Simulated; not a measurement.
The elements of this relaxed trial crystal are hidden behind letters.

```
lattice vectors (Å)
   4.8832    2.8193    3.0246
  -4.8832    2.8193    3.0246
   0.0000   -5.6387    3.0246
fractional positions
X 0.4006 0.1439 0.0222
X 0.5994 0.8561 0.9778
X 0.6049 0.7414 0.3105
X 0.3951 0.2586 0.6895
X 0.0222 0.4006 0.1439
X 0.9778 0.5994 0.8561
X 0.6895 0.3951 0.2586
X 0.3105 0.6049 0.7414
X 0.1439 0.0222 0.4006
X 0.8561 0.9778 0.5994
X 0.2586 0.6895 0.3951
X 0.7414 0.3105 0.6049
Z 0.0970 0.0970 0.0970
Z 0.9030 0.9030 0.9030
```

Computed with DFT PBE, scalar-relativistic, plane waves, PAW. Cutoff 420 eV, Γ-centred 6×6×6 mesh (14-atom cell), Gaussian smearing of 0.10 eV, no spin polarisation.

| Quantity | Value |
| --- | --- |
| Space group | R-3 (No. 148) |
| Conventional cell | a = 9.766 Å, c = 9.074 Å |
| Volume per atom | 17.85 Å³ |
| Density | 2.38 g/cm³ |
| Formation energy | +0.13 eV/atom |
| Gap on the 6×6×6 mesh of the 14-atom cell | 0 eV (a metal) |

Energies are uncorrected and count from the elements' standard states at the same level.

Question: X is a p-block element of period 3 and Z is a p-block element of period 2. Which elements are they?

Answer: X = Si, Z = B, so the formula is Si6B. Density times volume gives a mean mass of 2.38 × 17.85/1.6605 = 25.6 u per atom, and this set has 25.6 u. Among the elements that the hints allow, noble gases aside, only these give it. Si on its first site is surrounded by 1 B at 2.06 Å and 3 Si at 2.36–2.41 Å; around Si on its second site lie 4 Si at 2.35–2.36 Å; around B lie 1 B at 1.76 Å and 3 Si at 2.06 Å.

A later test with randomly moved atoms came back to the same energy, though modes that don't fit the test's cell weren't probed.

Time and hardware: of two of the runs behind this (PBE cell relaxation; inputs of 14 atoms), the shorter took 14 s of wall time and the longer 41 s, on one thread of AMD EPYC 9R45 (Zen 5). Launch command: `dft run input.yaml --threads 1 --pin off --max-ram 2560MiB --backend cpu --events-out ev --progress --plain --runs-dir out`. The hosts were shared, and the program was a development build.
